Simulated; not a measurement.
## Structure relaxation of Na3Te2

Method: DFT PBE, scalar-relativistic, plane waves, PAW. Cutoff 420 eV, Γ-centred k mesh, Gaussian smearing, no spin polarisation in the final step.

Na3Te2 was placed on the anti-A-type sesquioxide structure type (P-3m1, No. 164), with Te in place of La, Na in place of O, at a guessed volume.

```
Na Te
1.0
     4.52807    0.00000    0.00000
    -2.26403    3.92142    0.00000
     0.00000    0.00000    7.04493
Na Te
3 2
Direct
  0.00000 0.00000 0.00000
  0.33333 0.66667 0.64500
  0.66667 0.33333 0.35500
  0.33333 0.66667 0.24500
  0.66667 0.33333 0.75500
```

Cell and atoms relax at zero pressure; the relaxation can't lower the symmetry of the start. After a coarse first stage the cell is made exact in the group found at 0.06 Å.

The zero of energy is the elements' standard structures at the same level; no fitted shifts are applied.

**Question.** Which crystal results?

**Answer.** It keeps P-3m1 (No. 164). The result has the A-type sesquioxide structure. Conventional cell: a = 5.267 Å, c = 6.750 Å. Around Na on Wyckoff site a (1 atom of the primitive cell) lie 6 Te at 3.37 Å and 6 Na at 3.70 Å; Na on Wyckoff site d (2 atoms of the primitive cell) is coordinated by 4 Te at 3.11–3.18 Å, 1 Te at 3.57 Å, 3 Na at 3.70 Å and 3 Na at 3.96 Å; Te is coordinated by 4 Na at 3.11–3.18 Å, 3 Na at 3.37 Å and 1 Na at 3.57 Å.

```xyz
5
Lattice="5.2673 0.0000 0.0000 -2.6337 4.5617 0.0000 0.0000 0.0000 6.7504" Properties=species:S:1:pos:R:3 pbc="T T T"
Na    0.0000    0.0000    0.0000
Na    0.0000    3.0411    4.6421
Na    2.6337    1.5206    2.1082
Te    0.0000    3.0411    1.4635
Te    2.6337    1.5206    5.2869
```

**Question.** What are its volume, energy, density and gap?

**Answer.** The volume per atom is 32.44 Å³, the density is 3.32 g/cm³ and the energy over the elements is -0.70 eV/atom. The gap on the 12×12×6 mesh is 0 eV (a metal).

The final run used a 12×12×6 mesh on its 5-atom cell and 0.10 eV smearing. The k mesh leaves about 4 meV/atom of noise in metals. Spin–orbit coupling is left out. Symmetry constrained the relaxation, so the result can be a saddle point.

Cost: 3 runs of about 3.6 core-minutes in all, on Arm Neoverse V1 (shared hosts).